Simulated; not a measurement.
Settings compared: KVF3

Launch command:

```bash
dft run input.yaml --threads 1 --pin off --max-ram 2560MiB --backend cpu --events-out ev --progress --plain --runs-dir out
```

input.yaml:

```yaml
crystal:
  lattice:
    - [4.14749345, 0.0, 0.0]
    - [0.0, 4.14749345, 0.0]
    - [0.0, 0.0, 4.14749345]
  atoms:
    - { symbol: V, position: [0.0, 0.0, 0.0] }
    - { symbol: K, position: [0.5, 0.5, 0.5] }
    - { symbol: F, position: [0.5, 0.0, 0.0] }
    - { symbol: F, position: [0.0, 0.5, 0.0] }
    - { symbol: F, position: [0.0, 0.0, 0.5] }
  symmetry: { tolerance: 0.0003 }
kpoints:
  mp_grid: { grid: [4, 4, 4], shift: [0, 0, 0] }
magnetization:
  spin_polarized: false
scf:
  occupations: { method: fermi_dirac }
hamiltonian:
  pseudopotentials: { kind: paw }
  xc: pbe
basis:
  ecutwfc: 420
output:
  forces: true
  stress: true
  eigenvalues: true
```

Origin of the cell: a known structure type with other elements, at an estimated volume, so it need not be a known compound.

The smearing width isn't typed, so it takes its default of 0.1 eV.

Output of this run (shortened):

```
SCF iter   1: F=—  HF=-6878.684097 eV  Δρ=9.59e-4  dr2=9.79e-5
SCF iter   2: F=—  HF=-6878.688350 eV  Δρ=2.07e-4  dr2=1.72e-5
SCF iter   3: F=—  HF=-6878.688349 eV  Δρ=4.88e-5  dr2=1.50e-6
SCF iter   4: F=—  HF=-6878.688349 eV  Δρ=2.47e-5  dr2=4.27e-7
SCF iter   5: F=—  HF=-6878.688349 eV  Δρ=1.26e-5  dr2=1.37e-7
SCF iter   6: F=-6878.688349 eV  HF=-6878.688349 eV  Δρ=4.75e-6  dr2=2.22e-8
SCF 1 converged in 6 iterations: F = -6878.688349 eV  dr2 = 2.22e-8
SCF converged after 6 iterations
Free energy (F): -6878.688349 eV
Harris-Foulkes:  -6878.688349 eV  (|F-HF|=1.73e-8)
Internal energy: -6878.458059 eV  (E = F + TS)
E sigma→0 (E₀):  -6878.573204 eV
Entropy (-TS):   -0.230290 eV (-46.058 meV/atom)
Fermi energy:    9.461212 eV
--- Per-component energies (eV) ---
  E_band       = -416.180937
  E_kinetic    = 1208.738590
  E_local      = -3698.605135  (includes V_loc(G=0)·N_el)
  E_nonlocal   = 193.382241
  E_hartree    = 1471.802868
  E_xc         = -503.222290
  E_vxc        = -634.586417  (∫ρ·V_xc dr)
  E_paw        = -2498.953102  (= ΣΔE_a)
  E_vpaw       = -428.718892  (= ΣTr[D̂ρ^β])
  E_aug_tail   = 0.006359  (compensation charges beyond the density's cutoff)
  E_ewald      = -3051.607589
  E_smearing   = -0.230290  (= −TS)
  Σ components = -6878.688349   (vs F -6878.688349, Δ=0.00e0)
--- Forces (eV/Å), atoms counted from 1 ---
  atom   1  V     -0.000000     0.000000     0.000000
  atom   2  K      0.000000     0.000000     0.000000
  atom   3  F     -0.000000    -0.000000    -0.000000
  atom   4  F      0.000000    -0.000000    -0.000000
  atom   5  F      0.000000     0.000000    -0.000000
  max |Σ_I F_I| component: 0.0 eV/Å
--- Stress (GPa, compression-positive) ---
       -1.523651       0.000000      -0.000000
        0.000000      -1.523651       0.000000
        0.000000       0.000000      -1.523651
  P = ⅓ Tr σ = -1.5237 GPa (-15.237 kbar)
```

The same input was run again with these changes:

1. `magnetization` { spin_polarized: false } → { spin_polarized: true } (starts: ferro); typed moments: V1 1, K2 1, F3 1, F4 1, F5 2
2. `scf.occupations.width` default → 0.01; `kpoints.mp_grid.grid` [4, 4, 4] → [2, 2, 2]
3. `scf.occupations.width` default → 0.3; `scf.eigensolver.kind` default → davidson; `basis.precision` default → f64
4. `hamiltonian.pseudopotentials` { kind: paw } → { kind: nc, accuracy: standard }

| run | end | SCF iterations | P (GPa) | max force component (eV/Å) | gap on mesh (eV) | moment (μB) | ΔE(σ→0) (meV/atom) |
| --- | --- | --- | --- | --- | --- | --- | --- |
| base | converged | 6 | -1.52 | 0.000 | – | – | 0 |
| 1 | converged | 12 | 1.83 | 0.000 | 0.80 | 3.00 | -302.96 |
| 2 | converged | 10 | -2.08 | 0.000 | – | – | -5.06 |
| 3 | converged | 8 | -0.02 | 0.000 | – | – | -34.90 |
| 4 | converged | 10 | -9.07 | 0.000 | – | – | – |

Energies are compared only where functional, datasets, charge and starting cell are the same.

Not properties of the system: run 2 (too coarse or loose: `kpoints.mp_grid.grid` = [2, 2, 2]), run 3 (too coarse or loose: `scf.occupations.width` = 0.3).

Caveats of the base run: no spin polarisation, so a magnetic state may lie lower; the k mesh is coarse if the cell is a metal.

Run 1: one start, so the magnetic state may not be the lowest; typed moments were cut to what the open shells hold.
Run 3: wide smearing.
Run 4: the cutoff lies below the datasets' advice.

The base run ran for 0.72 s on 1 thread of Intel(R) Xeon(R) 6975P-C (Granite Rapids), with other jobs on the host, peak memory 0.34 GiB, from the program's own first density.
